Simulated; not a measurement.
What a trial cell of Nb3Au relaxes into

Computed with DFT PBE, scalar-relativistic, plane waves, PAW. Cutoff 420 eV, Γ-centred k mesh, Gaussian smearing, no spin polarisation in the final step.

This is the end of a relaxation of cell and atoms.

```
CELL_PARAMETERS angstrom
5.88636 0.00000 0.00000
-2.94318 5.09774 0.00000
0.00000 0.00000 4.80437
ATOMIC_POSITIONS crystal
Nb 0.83560 0.67120 0.25000
Nb 0.16440 0.83560 0.75000
Nb 0.32880 0.16440 0.25000
Nb 0.16440 0.32880 0.75000
Nb 0.83560 0.16440 0.25000
Nb 0.67120 0.83560 0.75000
Au 0.33333 0.66667 0.25000
Au 0.66667 0.33333 0.75000
```

Energies over the elements count from the elements' standard structures at the same level, with no empirical corrections.

What space group does it have?

P6_3/mmc (No. 194). Conventional cell: a = 5.886 Å, c = 4.804 Å. Nb has 8 Nb at 2.90–2.98 Å and 4 Au at 2.94–2.96 Å; around Au lie 12 Nb at 2.94–2.96 Å.

How far does it lie from the elements in energy?

0.03 eV/atom.

Is it a metal?

Yes, bands cross the Fermi level on the 6×6×8 mesh.

The final run used a 6×6×8 mesh on its 8-atom cell and 0.10 eV smearing. The k mesh leaves about 4 meV/atom of noise in metals. Spin–orbit coupling is left out. The cell came from a trial start, so Nb3Au may not exist in this structure.

Cost: 2 runs of about 2 core-minutes in all, on Arm Neoverse V2 (shared hosts).